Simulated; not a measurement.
Theory: DFT PBE, scalar-relativistic, plane waves, PAW. Settings: cutoff 420 eV, Γ-centred meshes spaced at most about 0.3 Å⁻¹, and about 0.25 Å⁻¹ or finer for metals (2π included), Gaussian smearing. No spin polarisation.

Each guess is relaxed in cell and atoms at zero pressure, on a coarse mesh first where it starts far from rest and then on a converged one. The steps can't lower the symmetry of the start, but it can rise. Energies are static (0 K, no zero-point motion).

Two unrelaxed guesses for Hf4ScN:

A.

```cif
data_structure
_symmetry_space_group_name_H-M 'P4/mmm'
_symmetry_Int_Tables_number 123
_cell_length_a 3.9442
_cell_length_b 3.9442
_cell_length_c 5.7099
_cell_angle_alpha 90.000
_cell_angle_beta 90.000
_cell_angle_gamma 90.000
_cell_volume 88.83
loop_
_atom_site_label
_atom_site_type_symbol
_atom_site_symmetry_multiplicity
_atom_site_Wyckoff_symbol
_atom_site_fract_x
_atom_site_fract_y
_atom_site_fract_z
_atom_site_occupancy
Hf1 Hf 4 i 0.50000 0.00000 0.73128 1
Sc1 Sc 1 a 0.00000 0.00000 0.00000 1
N1 N 1 d 0.50000 0.50000 0.50000 1
```

B.

```cif
data_structure
_symmetry_space_group_name_H-M 'P4/mmm'
_symmetry_Int_Tables_number 123
_cell_length_a 4.3951
_cell_length_b 4.3951
_cell_length_c 5.3095
_cell_angle_alpha 90.000
_cell_angle_beta 90.000
_cell_angle_gamma 90.000
_cell_volume 102.56
loop_
_atom_site_label
_atom_site_type_symbol
_atom_site_symmetry_multiplicity
_atom_site_Wyckoff_symbol
_atom_site_fract_x
_atom_site_fract_y
_atom_site_fract_z
_atom_site_occupancy
Hf1 Hf 4 i 0.00000 0.50000 0.28403 1
Sc1 Sc 1 d 0.50000 0.50000 0.50000 1
N1 N 1 b 0.00000 0.00000 0.50000 1
```

Question: Which guess leads to the lower structure, and by how much?

Answer: A ends lower, by 0.42 eV/atom. A: P4/mmm at 14.8 Å³/atom → P4/mmm at 21.5 Å³/atom; B: P4/mmm at 17.1 Å³/atom → P4/mmm at 20.0 Å³/atom. Counting Hf or Sc atoms around N (for each partner element, those within 1.25 times its shortest distance or 1.15 times the sum of covalent radii, where it is the nearest in units of that sum or under 1.3), the end of A has N 8 and the end of B has N 12. End of A. Conventional cell: a = 4.013 Å, c = 8.025 Å. Around Hf lie 2 N at 2.46 Å, 5 Hf at 2.84 Å and 2 Sc at 3.28 Å; Sc has 8 Hf at 3.28 Å and 4 Sc at 4.01 Å; around N lie 8 Hf at 2.46 Å. End of B. Conventional cell: a = 3.993 Å, c = 7.511 Å. Hf is surrounded by 4 Hf at 2.82 Å, 1 Hf at 3.00 Å, 2 N at 3.01 Å and 2 Sc at 3.01 Å; Sc is surrounded by 4 N at 2.82 Å and 8 Hf at 3.01 Å; N has 4 Sc at 2.82 Å and 8 Hf at 3.01 Å.

Ends held by symmetry can be saddle points. Neither end is the lowest form computed: that has space group I422 (No. 97) and lies 256 meV/atom below the better end. Even the lowest of the cells shown lies +0.42 eV/atom against the elements. These runs have no spin–orbit coupling, which can matter for Hf. Some structure types and database cells were kept out of the candidates from the start, so a known form may be missing.
